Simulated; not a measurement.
# Energy ranking of PPb₂ structures

These are results of DFT PBE, scalar-relativistic, plane waves, PAW, not measurements. Settings: cutoff 420 eV, Γ-centred meshes spaced at most about 0.3 Å⁻¹, and about 0.25 Å⁻¹ or finer for metals (2π included), Gaussian smearing. No spin polarisation.

Energies over the elements count from the elements' standard structures at the same level, with no fitted energy shifts. The references include black phosphorus.

These are static total energies at zero pressure. The comparison covers the computed candidates alone. These runs have no spin–orbit coupling, which can matter for Pb. In P-62m, Fm-3m, P6/mmm an odd number of electrons in the primitive cell allows no gap without spin; a larger cell or a magnetic state could open one. The reference form of P is held partly by dispersion forces, which this level lacks.

Invented guesses were relaxed alike, and ends that match in structure were merged. ΔE counts from the first row. Coordination counts P atoms around Pb (those within 1.25 times the shortest such distance or 1.15 times the sum of covalent radii, 1.27 where that leaves under three; a plus sign parts nearer from farther groups; the shortest distance is added where it exceeds 1.18 times the sum of covalent radii; a slash parts the counts of unlike sites). The ends were matched against large subsets of the Crystallography Open Database and the Materials Project, so a missing match doesn't prove that a structure is unreported.

| # | reached from | type and space group | atoms | Å³/atom | coordination | ΔE (meV/atom) | gap on mesh (eV) | in databases |
| --- | --- | --- | --- | --- | --- | --- | --- | --- |
| 1 | a relaxed cell, shaken at random and relaxed again | Pmn2_1 (No. 31) | 6 | 29.2 | Pb 2+1/3 | 0 | 0.00 | no match |
| 2 | Fe2P type (P-62m) | Fe2P, P-62m (No. 189) | 9 | 27.3 | Pb 4 from 3.0 Å/5 from 3.3 Å | 86 | 0.00 | no match |
| 3 | Cu2Sb type (P4/nmm) | P4/nmm (No. 129) | 6 | 27.7 | Pb 4 from 3.2 Å/1+4 | 105 | 0.00 | no match |
| 4 | fluorite type (Fm-3m) | fluorite, Fm-3m (No. 225) | 3 | 30.1 | Pb 4 from 3.1 Å | 136 | 0.00 | no match |
| 5 | BaGa2 type (P6mm), changed on relaxing | P6/mmm (No. 191) | 3 | 27.7 | Pb 3 from 3.2 Å | 323 | 0.00 | no match |
| 6 | beta-cristobalite type (Fd-3m) | beta-cristobalite, Fd-3m (No. 227) | 6 | 83.5 | Pb 2 | 844 | 0.00 | no match |

The lowest: Space group Pmn2_1 (No. 31), orthorhombic, a = 3.949 Å, b = 8.015 Å, c = 5.533 Å. Around P lie 5 Pb at 2.82–2.91 Å; around Pb on its first site lie 2 P at 2.91 Å, 1 Pb at 3.38 Å, 1 P at 3.59 Å, 5 Pb at 3.60–3.69 Å and 4 Pb at 3.92–3.95 Å; Pb on its second site is surrounded by 3 P at 2.82–2.83 Å, 1 Pb at 3.38 Å, 1 Pb at 3.69 Å, 4 Pb at 3.92–3.95 Å, 2 P at 4.05 Å and 4 Pb at 4.18 Å. Its energy over the elements is +0.09 eV/atom. A positive value: parting into the elements would lower its energy. An observed structure of this formula, if there is one, may be missing.

```yaml
crystal:
  lattice:
    - [3.94869, 0.00000, 0.00000]
    - [0.00000, 8.01459, 0.00000]
    - [0.00000, 0.00000, 5.53275]
  atoms:
    - { symbol: P, position: [0.50000, 0.81227, 0.10351] }
    - { symbol: P, position: [0.00000, 0.18773, 0.60351] }
    - { symbol: Pb, position: [0.00000, 0.57415, 0.93042] }
    - { symbol: Pb, position: [0.50000, 0.42585, 0.43042] }
    - { symbol: Pb, position: [0.50000, 0.15161, 0.96614] }
    - { symbol: Pb, position: [0.00000, 0.84839, 0.46614] }
```

The second: Space group P-62m (No. 189), hexagonal, a = 8.161 Å, c = 4.261 Å. P on a site of symmetry -6 has 3 Pb at 3.06 Å and 6 Pb at 3.26 Å; P on a site of symmetry -62m has 6 Pb at 3.01 Å and 3 Pb at 3.36 Å; Pb on its first site is surrounded by 4 P at 3.01–3.06 Å, 2 Pb at 3.42 Å and 6 Pb at 3.64–3.68 Å; Pb on its second site is surrounded by 5 P at 3.26–3.36 Å, 2 Pb at 3.42 Å and 4 Pb at 3.64 Å. Counting P atoms around Pb, the first has Pb 2+1/3 and the second has Pb 4 from 3.0 Å/5 from 3.3 Å. Shaken at random and relaxed again, row 3 falls into row 1, 105 meV/atom lower, so it is a saddle point or a shallow minimum. Cells without such a test can be saddle points.

```xyz
9
Lattice="8.1608 0.0000 0.0000 -4.0804 7.0675 0.0000 0.0000 0.0000 4.2613" Properties=species:S:1:pos:R:3 pbc="T T T"
P     0.0000    4.7116    0.0000
P     4.0804    2.3558    0.0000
P     0.0000    0.0000    2.1306
Pb    2.1249    0.0000    0.0000
Pb    3.0179    5.2272    0.0000
Pb   -1.0625    1.8402    0.0000
Pb    4.7964    0.0000    2.1306
Pb    1.6822    2.9137    2.1306
Pb   -2.3982    4.1538    2.1306
```

Some structure types and database cells were kept out of the candidates from the start, so a known form may be missing.
